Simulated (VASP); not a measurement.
# BP (P6_3mc) in VASP: notebook

One crystal, BP, is run at these levels: PBE, LDA; tasks: single point.

Everything below comes from runs of VASP 6.6.1. Logs are shortened: lines on timing, memory, paths and dates and some standing lists are left out, and cuts for length are marked.

### 1 The structure

It takes space group P6_3mc (No. 186, hexagonal). The conventional cell has a = 3.199 Å, b = 3.199 Å, c = 5.306 Å, α = 90.00°, β = 90.00°, γ = 120.00°. Around B (site symmetry 3m) lie 4 P at 1.96 to 1.99 Å. P (site symmetry 3m) is surrounded by 4 B at 1.96 to 1.99 Å.

The cell was built by a generator and needn't be a form met in nature.

### 2 Single point, PBE

Contents of INCAR:

```
SYSTEM = BP
  PREC = Accurate
  ENCUT = 520
  EDIFF = 1E-7
  ISMEAR = 0
  SIGMA = 0.02
  LREAL = .False.
  LASPH = .True.
  NELM = 100
  ALGO = Normal
  ISIF = 2
  LWAVE = .False.
  LCHARG = .False.
  GGA = PE
  NBANDS = 16
```

Contents of KPOINTS:

```
regular mesh
0
Gamma
  12 12 6
  0 0 0
```

Contents of POSCAR:

```
BP
1.0
    3.1993607370      0.0000000000      0.0000000000
   -1.5996803685      2.7707276741      0.0000000000
    0.0000000000      0.0000000000      5.3055685878
B P
2 2
Direct
    0.3333333333      0.6666666667      0.9370964220
    0.6666666667      0.3333333333      0.4370964220
    0.3333333333      0.6666666667      0.5629086908
    0.6666666667      0.3333333333      0.0629086908
```

Potentials or basis: VASP PAW PBE potentials, release 64 (B, P).

The run is started by

```
cat potpaw_PBE.64/B/POTCAR potpaw_PBE.64/P/POTCAR > POTCAR
mpirun -np 1 vasp_std > vasp.out
```

OUTCAR:

```text
SYSTEM = BP
   PREC = Accurate
   ENCUT = 520
   EDIFF = 1E-7
   ISMEAR = 0
   LREAL = .False.
   LASPH = .True.
   NELM = 100
   ISIF = 2
   GGA = PE

 ion  position               nearest neighbor table
   1  0.333  0.667  0.937-   4 1.96   4 1.96   4 1.96   3 1.99
   2  0.667  0.333  0.437-   3 1.96   3 1.96   3 1.96   4 1.99
   3  0.333  0.667  0.563-   2 1.96   2 1.96   2 1.96   1 1.99
   4  0.667  0.333  0.063-   1 1.96   1 1.96   1 1.96   2 1.99

  LATTYP: Found a hexagonal cell.
 ALAT       =     3.1993607370
 C/A-ratio  =     1.6583214660

  Lattice vectors:

 A1 = (   3.1993607370,   0.0000000000,   0.0000000000)
 A2 = (  -1.5996803685,   2.7707276741,   0.0000000000)
 A3 = (   0.0000000000,   0.0000000000,   5.3055685878)

Analysis of symmetry for initial positions (statically):
=====================================================================
 Subroutine PRICEL returns:
 Original cell was already a primitive cell.

 Routine SETGRP: Setting up the symmetry group for a
 hexagonal supercell.

 Subroutine GETGRP returns: Found 12 space group operations
 (whereof  6 operations were pure point group operations)
 out of a pool of 24 trial point group operations.

The static configuration has the point symmetry C_3v.
 The point group associated with its full space group is C_6v.

Analysis of symmetry for dynamics (positions and initial velocities):
=====================================================================
 Subroutine PRICEL returns:
 Original cell was already a primitive cell.

 Routine SETGRP: Setting up the symmetry group for a
 hexagonal supercell.

 Subroutine GETGRP returns: Found 12 space group operations
 (whereof  6 operations were pure point group operations)
 out of a pool of 24 trial point group operations.

The dynamic configuration has the point symmetry C_3v.
 The point group associated with its full space group is C_6v.

 Subroutine INISYM returns: Found 12 space group operations
 (whereof  6 operations are pure point group operations),
 and found     1 'primitive' translations

----------------------------------------------------------------------------------------

                                     Primitive cell

  volume of cell :      47.0315

  direct lattice vectors                    reciprocal lattice vectors
     3.199360737  0.000000000  0.000000000     0.312562441  0.180458009  0.000000000
    -1.599680369  2.770727674  0.000000000     0.000000000  0.360916018  0.000000000
     0.000000000  0.000000000  5.305568588     0.000000000  0.000000000  0.188481212

  length of vectors
     3.199360737  3.199360737  5.305568588     0.360916018  0.360916018  0.188481212

  position of ions in fractional coordinates (direct lattice)
     0.333333333  0.666666667  0.937096422
     0.666666667  0.333333333  0.437096422
     0.333333333  0.666666667  0.562908691
     0.666666667  0.333333333  0.062908691

  ion indices of the primitive-cell ions
   primitive index   ion index
                 1           1
                 2           2
                 3           3
                 4           4

----------------------------------------------------------------------------------------

 KPOINTS: regular mesh

Automatic generation of k-mesh.
 Grid dimensions read from file:
 generate k-points for:   12   12    6

 Generating k-lattice:

  Cartesian coordinates                     Fractional coordinates (reciprocal lattice)
     0.026046870  0.015038167  0.000000000     0.083333333  0.000000000  0.000000000
     0.000000000  0.030076335  0.000000000     0.000000000  0.083333333  0.000000000
     0.000000000  0.000000000  0.031413535     0.000000000  0.000000000  0.166666667

  Length of vectors
     0.030076335  0.030076335  0.031413535

  Shift w.r.t. Gamma in fractional coordinates (k-lattice)
     0.000000000  0.000000000  0.000000000

 Subroutine IBZKPT returns following result:
 ===========================================

 Found     76 irreducible k-points:

 Following reciprocal coordinates:
            Coordinates               Weight
  0.000000  0.000000  0.000000      1.000000
  0.083333  0.000000  0.000000      6.000000
  0.166667  0.000000  0.000000      6.000000
  0.250000  0.000000  0.000000      6.000000
  0.333333  0.000000  0.000000      6.000000
  0.416667  0.000000  0.000000      6.000000
[... 16 lines left out ...]
  0.250000  0.000000  0.166667     12.000000
  0.333333  0.000000  0.166667     12.000000
 [... further k-points ...]
   k-points           NKPTS =     76   k-points in BZ     NKDIM =     76   number of bands    NBANDS=     16
   number of dos      NEDOS =    301   number of ions     NIONS =      4
   total plane-waves  NPLWV =  23040
   dimension x,y,z NGX =    24 NGY =   24 NGZ =   40
   dimension x,y,z NGXF=    48 NGYF=   48 NGZF=   80
   ions per type =               2   2
   NGX,Y,Z   is equivalent  to a cutoff of  12.47, 12.47, 12.53 a.u.
   NGXF,Y,Z  is equivalent  to a cutoff of  24.94, 24.94, 25.07 a.u.
 SYSTEM =  BP
   PREC   = accura    normal or accurate (medium, high low for compatibility)
   ISTART =      0    job   : 0-new  1-cont  2-samecut
   ICHARG =      2    charge: 1-file 2-atom 10-const
   ISPIN  =      1    spin polarized calculation?
   LNONCOLLINEAR =      F non collinear calculations
   LSORBIT =      F    spin-orbit coupling
   LASPH  =      T    aspherical Exc in radial PAW
   ENCUT  =  520.0 eV  38.22 Ry    6.18 a.u.   5.95  5.95  9.86*2*pi/ulx,y,z
   NELM   =    100;   NELMIN=  2; NELMDL= -5     # of ELM steps
   EDIFF  = 0.1E-06   stopping-criterion for ELM
   LREAL  =      F    real-space projection
   EDIFFG = 0.1E-05   stopping-criterion for IOM
   NSW    =      0    number of steps for IOM
   IBRION =     -1    ionic relax: 0-MD 1-quasi-New 2-CG
   NFREE  =      0    steps in history (QN), initial steepest desc. (CG)
   ISIF   =      2    stress and relaxation
   ISYM   =      2    0-nonsym 1-usesym 2-fastsym
   POTIM  = 0.5000    time-step for ionic-motion
   TEBEG  =    0.0;   TEEND  =   0.0 temperature during run
   PSTRESS=    0.0 pullay stress
   NELECT =      16.0000    total number of electrons
   NUPDOWN=      -1.0000    fix difference up-down
   EMIN   =  10.00;   EMAX   =-10.00  energy-range for DOS
   EFERMI =   0.00;   METHOD = LEGACY
   ISMEAR =     0;   SIGMA  =   0.02  broadening in eV -4-tet -1-fermi 0-gaus
   EFERMI_NEDOS =   21; number of points for ismear=-14 and -15
   IALGO  =     38    algorithm
   IMIX   =      4    mixing-type and parameters
     AMIX     =   0.40;   BMIX     =  1.00
     AMIX_MAG =   1.60;   BMIX_MAG =  1.00
  volume/ion in A,a.u.               =      11.76        79.35
  Fermi-wavevector in a.u.,A,eV,Ry     =   1.142839  2.159653 17.770320  1.306082
  Thomas-Fermi vector in A             =   2.279536
   LORBIT       =      0    0 simple, 1 ext, 2 COOP (PROOUT), +10 PAW based schemes
   GGA     = PE    functional components
   LHFCALC =     F    Hartree Fock is set to
   AEXX    =    0.0000 exact exchange contribution
   IVDW    =     0    specifies the selected vdW correction
   LEPSILON=     F    determine dielectric tensor
   LRPA    =     F    only Hartree local field effects (RPA)
 non-spin polarized calculation
 Gauss-broadening in eV      SIGMA  =   0.02
  energy-cutoff  :      520.00
  volume of cell :       47.03
 maximum number of plane-waves:      1290
 NGX is ok and might be reduce to    24
   NGX = 11   NGY = 11   NGZ = 19

 number of electron      16.0000001 magnetization

 Free energy of the ion-electron system (eV)
  ---------------------------------------------------
  ext. energy  EPLUGINS =         0.00000000
  ---------------------------------------------------
  free energy    TOTEN  =       -25.81843607 eV

  energy without entropy =      -25.81843607  energy(sigma->0) =      -25.81843607

 E-fermi :   7.7914     XC(G=0): -10.8758

 val. band max:        7.6572420849   @ k =   0.0000   0.0000   0.0000
 cond. band min:       8.7232137257   @ k =   0.3333   0.3333   0.0000
 fundamental gap:      1.0659716407
 Fermi energy:         7.7914204235

 k-point     1 :       0.0000    0.0000    0.0000
  band No.  band energies     occupation
      1      -8.0611      2.00000
      2      -4.8546      2.00000
      3      -1.6460      2.00000
      4       5.5506      2.00000
      5       5.5506      2.00000
      6       7.2237      2.00000
[... 8 lines left out ...]
     15      15.2742      0.00000
     16      16.9473      0.00000

 k-point     2 :       0.0833    0.0000    0.0000
  band No.  band energies     occupation
      1      -7.9494      2.00000
      2      -4.7508      2.00000
      3      -1.5508      2.00000
      4       4.8127      2.00000
      5       5.3048      2.00000
      6       7.0389      2.00000
[... 8 lines left out ...]
     15      15.6720      0.00000
     16      16.0887      0.00000

 k-point     3 :       0.1667    0.0000    0.0000
  band No.  band energies     occupation
      1      -7.6168      2.00000
      2      -4.4456      2.00000
      3      -1.2764      2.00000
      4       3.2901      2.00000
      5       4.7613      2.00000
      6       5.6957      2.00000
[... 8 lines left out ...]
     15      15.0028      0.00000
     16      16.6859      0.00000

 k-point     4 :       0.2500    0.0000    0.0000
  band No.  band energies     occupation
      1      -7.0721      2.00000
      2      -3.9651      2.00000
      3      -0.8829      2.00000
      4       1.7017      2.00000
      5       4.1099      2.00000
      6       4.1896      2.00000
[... 8 lines left out ...]
     15      16.2382      0.00000
     16      17.1881      0.00000

 k-point     5 :       0.3333    0.0000    0.0000
  band No.  band energies     occupation
      1      -6.3382      2.00000
      2      -3.4069      2.00000
      3      -0.7326      2.00000
      4       0.6942      2.00000
      5       2.5517      2.00000
      6       3.7283      2.00000
[... 8 lines left out ...]
     15      17.4390      0.00000
     16      17.5395      0.00000

 k-point     6 :       0.4167    0.0000    0.0000
  band No.  band energies     occupation
      1      -5.4897      2.00000
      2      -3.1848      2.00000
      3      -1.0929      2.00000
      4       0.9096      2.00000
      5       1.2128      2.00000
      6       3.4359      2.00000
[... 8 lines left out ...]
     15      17.0800      0.00000
     16      18.6997      0.00000
[... 267 lines left out ...]
 k-point    21 :       0.0833    0.0000    0.1667
  band No.  band energies     occupation
      1      -7.8275      2.00000
      2      -5.2318      2.00000
      3      -0.8484      2.00000
      4       4.9146      2.00000
      5       5.4037      2.00000
      6       6.1609      2.00000
[... 8 lines left out ...]
     15      15.7250      0.00000
     16      16.6460      0.00000

 k-point    22 :       0.1667    0.0000    0.1667
  band No.  band energies     occupation
      1      -7.4956      2.00000
      2      -4.9205      2.00000
      3      -0.5920      2.00000
      4       3.4048      2.00000
      5       4.8628      2.00000
      6       5.2281      2.00000
[... 8 lines left out ...]
     15      15.5010      0.00000
     16      16.7044      0.00000

 k-point    23 :       0.2500    0.0000    0.1667
  band No.  band energies     occupation
      1      -6.9524      2.00000
      2      -4.4244      2.00000
      3      -0.2699      2.00000
      4       1.8674      2.00000
      5       3.6762      2.00000
      6       4.2931      2.00000
[... 8 lines left out ...]
     15      15.9754      0.00000
     16      17.0050      0.00000

 k-point    24 :       0.3333    0.0000    0.1667
  band No.  band energies     occupation
      1      -6.2216      2.00000
      2      -3.8143      2.00000
      3      -0.4881      2.00000
      4       1.1564      2.00000
      5       2.1321      2.00000
      6       3.8330      2.00000
[... 8 lines left out ...]
     15      17.3566      0.00000
     16      17.8453      0.00000

 [... further k-points ...]

------------------------ aborting loop because EDIFF is reached ----------------------------------------

  FORCE on cell =-STRESS in cart. coord.  units (eV):
  Direction    XX          YY          ZZ          XY          YZ          ZX
  --------------------------------------------------------------------------------------
  -------------------------------------------------------------------------------------
  Total       -0.0524120     -0.0524120     -0.0644367      0.0000000      0.0000000      0.0000000
  in kB       -1.7854680     -1.7854680     -2.1951043      0.0000000      0.0000000      0.0000000
  external PRESSURE =      -1.9220134 kB  Pullay stress =       0.0000000 kB

 VOLUME and BASIS-vectors are now :
 -----------------------------------------------------------------------------
  energy-cutoff  :      520.00
  volume of cell :       47.03
      direct lattice vectors                 reciprocal lattice vectors
     3.199360737  0.000000000  0.000000000     0.312562441  0.180458009  0.000000000
    -1.599680369  2.770727674  0.000000000     0.000000000  0.360916018  0.000000000
     0.000000000  0.000000000  5.305568588     0.000000000  0.000000000  0.188481212

 POSITION                                       TOTAL-FORCE (eV/Angst)
 -----------------------------------------------------------------------------------
     -0.00000      1.84715      4.97183         0.000000      0.000000      0.005463
      1.59968      0.92358      2.31905        -0.000000     -0.000000      0.005463
     -0.00000      1.84715      2.98655         0.000000     -0.000000     -0.005463
      1.59968      0.92358      0.33377        -0.000000      0.000000     -0.005463
 -----------------------------------------------------------------------------------
    total drift:                               -0.000000      0.000000      0.000035

  FREE ENERGIE OF THE ION-ELECTRON SYSTEM (eV)
  ---------------------------------------------------
  free  energy   TOTEN  =       -25.8184360742 eV

  energy  without entropy=      -25.8184360742  energy(sigma->0) =      -25.81843607
```

It took 48 s on 1 thread of Intel Xeon Platinum 8259CL at 2.50GHz (Skylake/Cascade Lake), shared host; peak memory 0.18 GiB.

Results:

```yaml
Free_energy: -25.8184 eV
Pressure: -0.2 GPa
Largest_force: 0.005 eV/Å
Band_gap_on_the_k_mesh: 1.07 eV, indirect (least direct gap 2.73 eV)
```

Forces on the atoms (eV/Å):
```
B    0.000  0.000  0.005
B    0.000  0.000  0.005
P    0.000  0.000 -0.005
P    0.000  0.000 -0.005
```

A k mesh can miss the band edges.

### 3 Single point, LDA

Contents of INCAR:

```
SYSTEM = BP
PREC = Accurate ; ENCUT = 520
EDIFF = 1E-7 ; ISMEAR = 0
SIGMA = 0.02 ; LREAL = .FALSE.
LASPH = .TRUE. ; NELM = 100
ALGO = Normal ; ISIF = 2
LWAVE = .FALSE. ; LCHARG = .FALSE.
GGA = CA ; NBANDS = 16
```

Contents of KPOINTS:

```
Automatic mesh
0
G
  12 12 6
  0 0 0
```

POSCAR is that of step 2.

Potentials or basis: VASP PAW LDA potentials, release 64 (B, P).

The run is started by

```
cat potpaw_LDA.64/B/POTCAR potpaw_LDA.64/P/POTCAR > POTCAR
mpirun -np 1 vasp_std > vasp.out
```

Wall time 43 s (1 thread of Intel Xeon Platinum 8259CL at 2.50GHz (Skylake/Cascade Lake), shared host); peak memory 0.16 GiB.

Results (log left out):

- Free energy: -28.7251 eV
- Pressure: -6.3 GPa
- Largest force: 0.015 eV/Å
- Band gap on the k mesh: 0.95 eV, indirect (least direct gap 2.71 eV)

Forces on the atoms (eV/Å):
```
B    0.000  0.000  0.015
B    0.000  0.000  0.015
P    0.000  0.000 -0.015
P    0.000  0.000 -0.015
```

Stress tensor (GPa, compression positive):
```
-6.39  0.00  0.00
 0.00 -6.39  0.00
 0.00  0.00 -6.22
```

Levels at points of the mesh, in eV from the valence-band top:
```csv
k point,band 4,band 5,band 6,band 7,band 8,band 9,band 10,band 11,band 12,band 13
"(0.00, 0.00, 0.00)",-2.10,-2.10,-0.43,0.00,0.00,2.71,2.71,3.16,3.17,5.72
"(0.50, 0.00, 0.00)",-7.17,-6.36,-4.31,-4.21,-2.05,1.13,3.70,4.44,4.64,6.33
"(0.00, 0.00, 0.50)",-5.19,-1.28,-1.28,-1.28,-1.28,3.63,3.63,4.11,4.11,4.11
"(0.50, 0.00, 0.50)",-8.93,-3.41,-3.41,-3.30,-3.30,2.11,2.11,2.67,2.67,7.72
```
